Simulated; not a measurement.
Method: DFT PBE, scalar-relativistic, plane waves, PAW. All cells share a 420 eV cutoff and Γ-centred k meshes spaced at most about 0.3 Å⁻¹ (about 0.25 or finer for metals, 2π included). Spin is collinear.

These are static total energies at zero pressure.

Two forms of Mg₂NiSe₃ were relaxed alike.

A. (parallel moments up to 1.2 μB)

```
CELL_PARAMETERS angstrom
3.80927 0.00000 0.00000
-1.90463 3.29892 0.00000
0.00000 0.00000 9.26192
ATOMIC_POSITIONS crystal
Mg 0.33333 0.66667 0.67367
Mg 0.66667 0.33333 0.32633
Ni 0.00000 0.00000 0.00000
Se 0.00000 0.00000 0.50000
Se 0.33333 0.66667 0.14727
Se 0.66667 0.33333 0.85273
```

B. (opposed moments near 0.8 μB on the magnetic atoms; signs in the order of the file 0 0 0 0 + − 0 0 0 0 0 0)

```
CELL_PARAMETERS angstrom
3.83319 0.00000 0.00000
-1.91660 3.31964 0.00000
0.00000 0.00000 18.11139
ATOMIC_POSITIONS crystal
Mg 0.00000 0.00000 0.58945
Mg 0.00000 0.00000 0.23157
Mg 0.00000 0.00000 0.76843
Mg 0.00000 0.00000 0.41055
Ni 0.00000 0.00000 0.07293
Ni 0.00000 0.00000 0.92707
Se 0.33333 0.66667 0.67908
Se 0.33333 0.66667 0.00000
Se 0.33333 0.66667 0.32092
Se 0.66667 0.33333 0.85923
Se 0.66667 0.33333 0.14077
Se 0.66667 0.33333 0.50000
```

Question: Which is lower in energy, and by how much?

Answer: B is lower, by 73 meV/atom. A has Mg and Ni ordered on rock salt sites, space group P-3m1 (No. 164), 19.4 Å³/atom and no gap on its mesh; B has Mg and Ni ordered on nickel arsenide sites, space group P-6m2 (No. 187), 19.2 Å³/atom and a gap of 0.30 eV. Their magnetic states differ too, which can make part of the margin. In A, around Mg lie 6 Se at 2.72–2.75 Å; Ni is surrounded by 6 Se at 2.59 Å; Se on a site of symmetry -3m has 6 Mg at 2.72 Å; 1 more site not described. In B, Mg on its first site is surrounded by 6 Se at 2.74 Å and 2 Mg at 3.24 Å; Ni is surrounded by 6 Se at 2.53–2.58 Å, 1 Ni at 2.64 Å and 1 Mg at 2.87 Å; Se on a site of symmetry 3m has 6 Mg at 2.74 Å; 4 more sites not described. Both come from invented guesses.

Kohn–Sham gaps at this level usually fall short of measured ones. No Hubbard U is applied to the 3d shell of Ni. The magnetic state reached may not be the lowest. Cells relaxed within their symmetry can be saddle points. Some candidate types were left out of the draw beforehand, so a known form may be missing.
